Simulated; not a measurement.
# EuSe (rocksalt structure)

Method: PBE, scalar-relativistic; collinear spin; PAW, 420 eV, 10×10×10 k-mesh, Gaussian smearing of 0.05 eV. The datasets are the program's generated set soft_2.

```
Eu Se
1.0
     0.00000    3.05390    3.05390
     3.05390    0.00000    3.05390
     3.05390    3.05390    0.00000
Eu Se
1 1
Cartesian
  3.0539 3.0539 3.0539
  0.0000 0.0000 0.0000
```

The start was a prototype's sites filled with these elements; the Crystallography Open Database holds the compound in this structure.

The geometry is fixed. Moments are started on Eu in several ways. q is the propagation vector of an order in a doubled cell, in units of this cell's reciprocal vectors; doubled cells take an equivalent mesh or are counted from a ferromagnetic run in the same cell, unless said otherwise. Energies count from the first row, the state in which the cell was relaxed.

The starts:
- ferromagnetic
- no spin polarisation
- antiparallel, q = (0, 0, 1/2)
- antiparallel, q = (0, 1/2, 1/2)

(1) Which start ends lowest?

Answer:

(1) Lowest: ferromagnetic.

```csv
start,largest typed moment (μB),ΔE (meV/atom),gap on the mesh (eV),P (GPa),final spin moments (μB)
ferromagnetic,7.49*,0.0,metal,0.0,Eu 6.79; Se -0.06
no spin polarisation,0.00,3651.5,metal,-4.2,none
"antiparallel, q = (0, 0, 1/2)",7.00,12.9,metal,0.2,"Eu 6.76, -6.76"
"antiparallel, q = (0, 1/2, 1/2)",7.00,11.5,metal,0.1,"Eu 6.75, -6.75"
```

A star marks runs that didn't start from the typed moments alone: the program put its own moment for the open shell in their place.

The program noted a lower state or an instability beside: antiparallel, q = (0, 0, 1/2); antiparallel, q = (0, 1/2, 1/2). The lower rows of the table may be what it saw.

The program marks the state without spin polarisation as possibly unstable.

The row without spin polarisation prices the pairing of the open shell's electrons, not a magnetic ordering energy.

Only orders that fit these small cells were tried, so the real crystal's order may be another.

Hund's first rule gives Eu²⁺ with 7 f electrons 7 unpaired spins, a spin moment of 7 μB; the run has 6.79 μB on Eu (atomic spheres) and 6.88 f electrons on orthogonalised orbitals. The moment is close to the ion's, so in this run the shell is localised and nearly fully polarised.

Without a U or exact exchange the f states pile up at the Fermi level, so the metal found here may be the functional's error. These numbers lack spin–orbit coupling. Site moments are of spin, integrated over atomic spheres.

The state of the open shells isn't shown to be the lowest.

Cost: 6 of the runs behind this (inputs of 2 to 4 atoms) took 6.4 to 22 s of wall time each (median 11 s), on 2 threads of Arm Neoverse V2. Launch command: `dft run input.yaml --threads 2 --pin off --max-ram 2662MiB --backend cpu --events-out ev --progress --plain --runs-dir out`. The hosts were shared, and the program was a development build.
